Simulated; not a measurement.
BeCd2Te3 (Cmc2_1) at 2 levels of theory

One geometry, relaxed with PBE; plane waves with PAW potentials, scalar-relativistic. No spin polarisation. Gaps are the least over mesh and band path; pressure is positive in compression.

```cif
data_structure
_symmetry_space_group_name_H-M 'Cmc2_1'
_symmetry_Int_Tables_number 36
_cell_length_a 13.3090
_cell_length_b 7.6966
_cell_length_c 7.2494
_cell_angle_alpha 90.000
_cell_angle_beta 90.000
_cell_angle_gamma 90.000
_cell_volume 742.58
loop_
_atom_site_label
_atom_site_type_symbol
_atom_site_symmetry_multiplicity
_atom_site_Wyckoff_symbol
_atom_site_fract_x
_atom_site_fract_y
_atom_site_fract_z
_atom_site_occupancy
Be1 Be 4 a 0.50000 0.34684 0.49627 1
Cd1 Cd 8 b 0.66035 0.82969 0.50036 1
Te1 Te 8 b 0.35042 0.18690 0.39329 1
Te2 Te 4 a 0.50000 0.63223 0.34142 1
```

| level | cutoff (eV) | k mesh | gap (eV) | pressure (GPa) |
| --- | --- | --- | --- | --- |
| PBE | 420 | 4×4×4 | 1.31 | 0.0 |

What comes out on the same cell with r2SCAN?

```json
{"level": "r2SCAN", "cutoff (eV)": "500", "k mesh": "4×4×4", "gap (eV)": "1.82", "pressure (GPa)": "-0.8"}
```

Spin-orbit coupling matters for the bands of heavy elements and is left out.

The cell was found from a proposed guess, not taken from experiment.

Wall time of the runs with 12 atoms in the input, where recorded: PBE cell relaxation (2 runs), 1.7 to 3.2 min each; PBE single point, 5.5 min; r2SCAN single point, 8.6 min. They ran on one thread of Intel Xeon 6975P-C (Granite Rapids). Each time covers all that its run computed. The hosts were shared with other jobs. The program was a development build.
